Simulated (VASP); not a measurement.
Runs of VASP 6.6.1 on C3OH6. The cell holds a molecule in a box, 10 atoms: a = 14.736 Å, b = 15.236 Å, c = 15.736 Å, α = 90.00°, β = 90.00°, γ = 90.00°. 

```tsv
level	potentials or basis	grid for exact exchange (PRECFOCK)	screening parameter	gap on the mesh (eV)	largest force (eV/Å)
rev-vdW-DF2	VASP PAW PBE potentials, release 64 (C, O, H)	-	-	3.75	0.12
optB86b-vdW	VASP PAW PBE potentials, release 64 (C, O, H)	-	-	(b)	0.09
RPBE	VASP PAW PBE potentials, release 64 (C, O, H)	-	-	3.79	0.39
HSE06+D3(BJ)	VASP PAW PBE potentials, release 64 (C, O, H)	Fast	0.2 1/A	5.73	(c)
LDA	VASP PAW LDA potentials, release 64 (C, O, H)	-	-	3.62	(a)
PBE	VASP PAW PBE potentials, release 64 (C, O, H)	-	-	3.74	0.04
PBE+D4	VASP PAW PBE potentials, release 64 (C, O, H)	-	-	3.74	0.05
PBEsol	VASP PAW PBE potentials, release 64 (C, O, H)	-	-	3.69	0.32
```

Alike in all rows: task single point; no spin polarisation; cell as given; k mesh 1 × 1 × 1; cutoff (eV) 400; smearing gaussian 0.01 eV.

Q: Estimate the missing entries.

A: (a) 0.79; (b) 3.76; (c) 1.13.

Caveats: the standard files for N, O and F lose accuracy on very short bonds; the PAW data sets were made with another functional, which shifts forces and pressure a little (some runs).

A k mesh can miss the band edges.

Not every run made on this cell is shown here.

Cost: 8 timed runs behind this (inputs of 10 atoms) took 34 s to 10 min of wall time each (median 51 s), on 4 MPI ranks of Intel Xeon 6975P-C (Granite Rapids). Among them: LDA single point, 34 s; PBE+D4 single point, 38 s; PBE single point, 45 s; PBEsol single point, 57 s; optB86b-vdW single point, 9.8 min; rev-vdW-DF2 single point, 10 min. Each time covers all that its run computed. The hosts were shared with other jobs.
